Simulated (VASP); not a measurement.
# VASP 6.6.1 run: CdTe

INCAR

```
SIGMA = 0.005
MAGMOM = 1 1
NSW = 0
LASPH = .TRUE.
IBRION = -1
LCHARG = .FALSE.
ENCUT = 520
ISIF = 2
LREAL = .FALSE.
GGA = PE
PREC = Accurate
LWAVE = .FALSE.
EDIFF = 1E-7
ISPIN = 2
NELM = 120
NBANDS = 13
ISMEAR = 0
```

KPOINTS

```
KPOINTS created by Atomic Simulation Environment
0
Gamma
6 6 6
0 0 0
```

POSCAR

```
Cd Te
 1.0000000000000000
    -0.1567312606000000    3.2544220602000000    3.2544220602000000
     3.2544220602000000   -0.1567312606000000    3.2544220602000000
     3.2544220602000000    3.2544220602000000   -0.1567312606000000
 Cd  Te
   1   1
Cartesian
 -0.0284393655129598 -0.0284393655129598 -0.0284393655129598
  1.6164675804629598  1.6164675804629598  1.6164675804629598
```

The recommended PBE PAW datasets give the neutral cell 18 valence electrons.

Command

```
mpirun -np 1 vasp_std
```

OSZICAR

```
N       E                     dE             d eps       ncg     rms          rms(c)
DAV:   1     0.103979981473E+03    0.10398E+03   -0.83056E+03  1680   0.119E+03
DAV:   2    -0.332287900676E+00   -0.10431E+03   -0.10015E+03  1864   0.276E+02
DAV:   3    -0.467731847677E+01   -0.43450E+01   -0.43349E+01  2004   0.591E+01
DAV:   4    -0.472198841275E+01   -0.44670E-01   -0.44665E-01  2305   0.526E+00
DAV:   5    -0.472214792718E+01   -0.15951E-03   -0.15951E-03  1997   0.285E-01    0.713E+00
DAV:   6    -0.477558788094E+01   -0.53440E-01   -0.56266E-01  1799   0.863E+00    0.430E+00
DAV:   7    -0.477790398510E+01   -0.23161E-02   -0.11637E-01  1819   0.266E+00    0.267E+00
DAV:   8    -0.477687309308E+01    0.10309E-02   -0.12441E-02  1839   0.967E-01    0.130E+00
DAV:   9    -0.477711568359E+01   -0.24259E-03   -0.24118E-03  1759   0.497E-01    0.291E-01
DAV:  10    -0.477745223889E+01   -0.33656E-03   -0.58599E-04  1807   0.224E-01    0.109E-01
DAV:  11    -0.477757318602E+01   -0.12095E-03   -0.17252E-04  1784   0.103E-01    0.600E-02
DAV:  12    -0.477760615053E+01   -0.32965E-04   -0.18866E-05  1847   0.351E-02    0.216E-02
DAV:  13    -0.477762274585E+01   -0.16595E-04   -0.10686E-05  1744   0.225E-02    0.107E-02
DAV:  14    -0.477763176381E+01   -0.90180E-05   -0.11058E-05  1724   0.218E-02    0.383E-03
DAV:  15    -0.477763239169E+01   -0.62788E-06   -0.48886E-07  1954   0.582E-03    0.161E-03
DAV:  16    -0.477763259594E+01   -0.20425E-06   -0.14766E-07  1671   0.224E-03    0.749E-04
DAV:  17    -0.477763264727E+01   -0.51330E-07   -0.13858E-07  1645   0.241E-03
   1 F= -.47776326E+01 E0= -.47776326E+01  d E =-.389386E-12  mag=    -0.0000
```

It converged. Results: pressure -0.6 GPa; magnetic moment of the cell 0.00 μB.

On sound settings PBE gives a gap of 0.46 eV on its mesh and a pressure of -0.6 GPa for the intended cell.

The run took about 66 s on one core of a shared host (Intel Xeon Platinum 8488C) and held 0.27 GiB at most.
